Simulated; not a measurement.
input.yaml

```yaml
crystal:
  lattice:
    - [-1.620206093, 1.6200711214, 1.2216858377]
    - [1.6200711214, -1.620206093, 1.2216858377]
    - [2.7477465552, 2.7477465552, -1.2219330385]
  atoms:
    - { symbol: Mn, position: [4.93719e-05, 0.9999506281, 0.0], spin: 0.722 }
    - { symbol: Mn, position: [0.7499506281, 0.2500493719, 0.5], spin: -0.722 }
hamiltonian:
  xc: pbe
  pseudopotentials:
    kind: paw
    paw:
      Mn: "pseudopotentials/Mn.paw"
basis:
  ecutwfc: 420
  fft_grid_basis: typed
kpoints:
  mp_grid: { grid: [17, 17, 9], shift: [0, 0, 0] }
magnetization:
  spin_polarized: true
scf:
  occupations: { method: fermi_dirac, width: 0.05 }
  lower_state_search: "off"
output:
  stress: true
  write_density: true
  write_potential: true
  elf: true
  volumetric_format: npy
```

Output

```
Engine: dft, x86_64-unknown-linux-gnu
Pseudopotentials: kind: paw
Pseudopotential: Mn, paw, valence charge 15, recommended cutoff 420 eV (normal) 
Functional definition: PBE
  parameter kappa = 0.804
  parameter beta = 0.06672455060314922
  exchange = pbe_x(kappa = kappa, mu = beta*pi^2/3)
  correlation = pbe_c(beta = beta)
Crystal: 2 atoms, lattice volume = 21.754 Å³
Basis set: ecut = 420 eV, 431 PW (Γ)
Bands: 20, of which v1, the nominal top of the filled ones, is band 15 counted from 1 (14 counted from 0)
Symmetry: 2 space group operations
Space group: C2 (ITA 5), of the structure as read, at distance tolerance 2.8e-5 Å
Magnetic group: BNS 15.88 (UNI 95), of the structure as read, at distance tolerance 2.8e-5 Å
k-points: 693 of 2601 (time reversal used)
Non-local potential: Mn, projectors of the file, l = 0: 3, l = 1: 2, l = 2: 3, l = 3: 1
PAW form: soft (Blöchl's): semilocal exchange-correlation on the pseudo side does not see the compensation charge
PAW one-centre angular grid: Mn, 590 points (default); XC on 64 Gauss nodes
Initial density: superposition of atomic densities (chi_scale 0.1, normalization cell)
Starting moments: Σ|m| = 1.444 μB on 2 of 2 sites
Starting magnetic order: antiferromagnet; an inversion exchanges its spin sublattices: spin-degenerate at every k-point
Initial wavefunctions: pseudopotential atomic-orbital guess
Functional: x = pbe(κ = 0.804, μ = 0.2195149727645171), c = pbe(β = 0.06672455060314922)
SCF iter   1: F=—  HF=-7797.909289 eV  |F-HF|=—  |Δ(HF+E_count)|=         —  Δρ=6.31e-2 (↑6.31e-2 ↓6.31e-2)  dr2=2.15e0  dr2_m=5.94e-2  M=0.000 μB ∫|m|=1.088 μB  β_m=0.30  ethr=3.10e-3  ⟨swp⟩=3.3  Hψ=100631  notcnv=0
SCF iter   2: F=—  HF=-7797.437969 eV  |F-HF|=—  |Δ(HF+E_count)|=   4.71e-1  Δρ=2.79e-2 (↑2.79e-2 ↓2.79e-2)  dr2=4.15e-1  dr2_m=1.91e-2  M=-0.000 μB ∫|m|=1.128 μB  β_m=0.30  ethr=3.10e-3  ⟨swp⟩=3.5  Hψ=57006  notcnv=0
SCF iter   3: F=—  HF=-7797.328432 eV  |F-HF|=—  |Δ(HF+E_count)|=   1.10e-1  Δρ=9.49e-3 (↑9.49e-3 ↓9.49e-3)  dr2=1.84e-2  dr2_m=5.21e-3  M=0.000 μB ∫|m|=1.168 μB  β_m=0.30  ethr=1.38e-3  ⟨swp⟩=2.1  Hψ=43517  notcnv=0
SCF iter   4: F=—  HF=-7797.331465 eV  |F-HF|=—  |Δ(HF+E_count)|=   3.03e-3  Δρ=4.23e-3 (↑4.23e-3 ↓4.23e-3)  dr2=3.86e-4  dr2_m=3.29e-3  M=0.000 μB ∫|m|=1.170 μB  β_m=1.00  ethr=6.15e-5  ⟨swp⟩=3.0  Hψ=64761  notcnv=0
SCF iter   5: F=—  HF=-7797.337047 eV  |F-HF|=—  |Δ(HF+E_count)|=   5.58e-3  Δρ=1.80e-3 (↑1.79e-3 ↓1.80e-3)  dr2=6.44e-4  dr2_m=3.77e-4  M=0.000 μB ∫|m|=1.190 μB  β_m=1.00  ethr=1.29e-6  ⟨swp⟩=2.0  Hψ=53716  notcnv=0
SCF iter   6: F=—  HF=-7797.338322 eV  |F-HF|=—  |Δ(HF+E_count)|=   1.28e-3  Δρ=9.74e-4 (↑9.74e-4 ↓7.77e-4)  dr2=1.62e-4  dr2_m=1.02e-4  M=0.000 μB ∫|m|=1.200 μB  β_m=1.00  ethr=1.29e-6  ⟨swp⟩=2.0  Hψ=51784  notcnv=0
SCF iter   7: F=—  HF=-7797.338829 eV  |F-HF|=—  |Δ(HF+E_count)|=   5.08e-4  Δρ=1.04e-3 (↑5.36e-4 ↓1.04e-3)  dr2=3.32e-4  dr2_m=5.52e-5  M=-0.000 μB ∫|m|=1.208 μB  β_m=1.00  ethr=5.40e-7  ⟨swp⟩=1.9  Hψ=36171  notcnv=0
SCF iter   8: F=—  HF=-7797.339277 eV  |F-HF|=—  |Δ(HF+E_count)|=   4.47e-4  Δρ=5.25e-4 (↑5.25e-4 ↓4.76e-4)  dr2=2.86e-5  dr2_m=3.96e-5  M=-0.000 μB ∫|m|=1.215 μB  β_m=0.30  ethr=5.40e-7  ⟨swp⟩=1.4  Hψ=33536  notcnv=0
Mixer restart at iter 8: flushing history
spin-set hold released at iteration 8 (site moments contracting): the magnetisation degrees of freedom join the quasi-Newton model from the next iteration; the mixer history was flushed
SCF iter   9: F=—  HF=-7797.339629 eV  |F-HF|=—  |Δ(HF+E_count)|=   3.52e-4  Δρ=8.09e-4 (↑4.56e-4 ↓8.09e-4)  dr2=5.95e-5  dr2_m=7.28e-5  M=-0.000 μB ∫|m|=1.219 μB  β_m=0.65  ethr=9.54e-8  ⟨swp⟩=2.3  Hψ=41034  notcnv=0
SCF iter  10: F=—  HF=-7797.341415 eV  |F-HF|=—  |Δ(HF+E_count)|=   1.79e-3  Δρ=6.82e-3 (↑6.82e-3 ↓5.24e-3)  dr2=4.02e-2  dr2_m=1.82e-4  M=0.001 μB ∫|m|=1.231 μB  β_m=0.09  ethr=9.54e-8  ⟨swp⟩=3.0  Hψ=59311  notcnv=0  recentre
SCF iter  11: F=—  HF=-7797.339880 eV  |F-HF|=—  |Δ(HF+E_count)|=   1.53e-3  Δρ=9.47e-4 (↑5.60e-4 ↓9.47e-4)  dr2=5.95e-5  dr2_m=1.08e-4  M=-0.000 μB ∫|m|=1.226 μB  β_m=0.28  ethr=9.54e-8  ⟨swp⟩=2.9  Hψ=59386  notcnv=0
SCF iter  12: F=—  HF=-7797.340222 eV  |F-HF|=—  |Δ(HF+E_count)|=   3.42e-4  Δρ=9.67e-4 (↑9.56e-4 ↓9.67e-4)  dr2=1.17e-6  dr2_m=1.84e-4  M=-0.000 μB ∫|m|=1.246 μB  β_m=0.68  ethr=9.54e-8  ⟨swp⟩=2.0  Hψ=47884  notcnv=0
SCF iter  13: F=—  HF=-7797.340341 eV  |F-HF|=—  |Δ(HF+E_count)|=   1.19e-4  Δρ=1.02e-3 (↑9.93e-4 ↓1.02e-3)  dr2=2.37e-5  dr2_m=1.93e-4  M=-0.000 μB ∫|m|=1.266 μB  β_m=0.68  ethr=3.89e-9  ⟨swp⟩=3.0  Hψ=59035  notcnv=0
SCF iter  14: F=—  HF=-7797.340473 eV  |F-HF|=—  |Δ(HF+E_count)|=   1.31e-4  Δρ=9.51e-4 (↑9.51e-4 ↓9.42e-4)  dr2=1.22e-6  dr2_m=1.78e-4  M=-0.000 μB ∫|m|=1.292 μB  β_m=0.05  ethr=3.89e-9  ⟨swp⟩=3.0  Hψ=59694  notcnv=0
SCF iter  15: F=—  HF=-7797.340485 eV  |F-HF|=—  |Δ(HF+E_count)|=   1.20e-5  Δρ=7.97e-4 (↑7.97e-4 ↓7.77e-4)  dr2=3.86e-5  dr2_m=9.77e-5  M=-0.000 μB ∫|m|=1.302 μB  β_m=0.09  ethr=3.89e-9  ⟨swp⟩=3.0  Hψ=59279  notcnv=0
SCF iter  16: F=—  HF=-7797.340610 eV  |F-HF|=—  |Δ(HF+E_count)|=   1.26e-4  Δρ=8.19e-4 (↑8.19e-4 ↓8.18e-4)  dr2=3.86e-5  dr2_m=1.03e-4  M=-0.000 μB ∫|m|=1.330 μB  β_m=0.12  ethr=3.89e-9  ⟨swp⟩=3.1  Hψ=61990  notcnv=0
SCF iter  17: F=—  HF=-7797.340709 eV  |F-HF|=—  |Δ(HF+E_count)|=   9.89e-5  Δρ=6.80e-4 (↑6.10e-4 ↓6.80e-4)  dr2=1.72e-5  dr2_m=7.05e-5  M=-0.000 μB ∫|m|=1.355 μB  β_m=0.17  ethr=3.89e-9  ⟨swp⟩=3.0  Hψ=57592  notcnv=0
SCF iter  18: F=—  HF=-7797.340933 eV  |F-HF|=—  |Δ(HF+E_count)|=   2.23e-4  Δρ=4.51e-4 (↑3.98e-4 ↓4.51e-4)  dr2=4.39e-6  dr2_m=3.27e-5  M=-0.000 μB ∫|m|=1.425 μB  β_m=0.43  ethr=3.89e-9  ⟨swp⟩=3.2  Hψ=61238  notcnv=0
Error: SIGTERM received: cancelled by the caller after 18 completed SCF iterations
```

The run was cut off at its time limit.

Run time: the PBE equation of state behind this (2 atoms in its input) was stopped at its time limit after 2.4 min of wall time on one thread of Intel Xeon Platinum 8259CL (Skylake/Cascade Lake). The command was `dft run input.yaml --threads 1 --pin off --max-ram 3584MiB --backend cpu --events-out ev --progress --plain --runs-dir out`. The host was shared, so the time is rough. The program was a development build.
